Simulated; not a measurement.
All numbers below come from an electronic-structure code, DFT PBE, scalar-relativistic, plane waves, PAW. Settings: cutoff 420 eV, Γ-centred meshes spaced at most about 0.3 Å⁻¹, and about 0.25 Å⁻¹ or finer for metals (2π included), Gaussian smearing. No spin polarisation.

All energies are static (0 K, no zero-point motion).

Two forms of Mg3Co2C were relaxed alike.

1.

```
CELL_PARAMETERS angstrom
3.66415 0.00000 0.00000
0.00000 3.66415 0.00000
0.00000 0.00000 7.11576
ATOMIC_POSITIONS crystal
Mg 0.00000 0.00000 0.26156
Mg 0.00000 0.00000 0.73844
Mg 0.50000 0.50000 0.50000
Co 0.00000 0.50000 0.00000
Co 0.50000 0.00000 0.00000
C 0.50000 0.50000 0.00000
```

2.

```
CELL_PARAMETERS angstrom
2.67115 0.00000 0.00000
0.00000 2.67115 0.00000
0.00000 0.00000 11.37780
ATOMIC_POSITIONS crystal
Mg 0.00000 0.00000 0.73375
Mg 0.00000 0.00000 0.26625
Mg 0.50000 0.50000 0.50000
Co 0.50000 0.50000 0.90154
Co 0.50000 0.50000 0.09846
C 0.00000 0.00000 0.00000
```

Question: Which would you expect to be lower, and how large is the difference?

Answer: Cell 1 is lower, by 0.36 eV/atom. Cell 1 has space group P4/mmm (No. 123), 15.9 Å³/atom and no gap on its mesh; cell 2 has space group P4/mmm (No. 123), 13.5 Å³/atom and no gap. Counting Co or Mg atoms around C (for each partner element, those within 1.25 times its shortest distance or 1.15 times the sum of covalent radii, where it is the nearest in units of that sum or under 1.3), cell 1 has C 4 and cell 2 has C 8. The lower one is the more open, so pressure narrows the difference. Even the lower one lies +0.11 eV/atom against the reference forms of the elements (uncorrected), so neither is stable at this level. In cell 1, around Mg on a site of symmetry 4mm lie 4 Co at 2.61 Å and 4 Mg at 3.10 Å; Co has 2 C at 1.83 Å, 4 Co at 2.59 Å and 4 Mg at 2.61 Å; C has 4 Co at 1.83 Å, 8 Mg at 3.19 Å and 2 Mg at 3.56 Å; 1 more site not described. In cell 2, Mg on a site of symmetry 4mm is surrounded by 4 Mg at 2.67 Å, 4 Co at 2.69 Å, 1 C at 3.03 Å and 4 Mg at 3.26 Å; around Co lie 4 C at 2.20 Å, 1 Co at 2.24 Å, 4 Co at 2.67 Å and 4 Mg at 2.69 Å; around C lie 8 Co at 2.20 Å, 4 C at 2.67 Å and 2 Mg at 3.03 Å; 1 more site not described. Origin: cell 1, invented, then shaken at random and relaxed again; cell 2, invented. The lowest form computed isn't among them: it has space group Pmma (No. 51), 15.0 Å³/atom and lies 75 meV/atom below the best shown.

A magnetic state wasn't ruled out in cells without spin, among them P4/mmm at 15.9 Å³/atom, P4/mmm at 13.5 Å³/atom. Cells relaxed within their symmetry can be saddle points. Some structure types and database cells were kept out of the candidates from the start, so a known form may be missing.
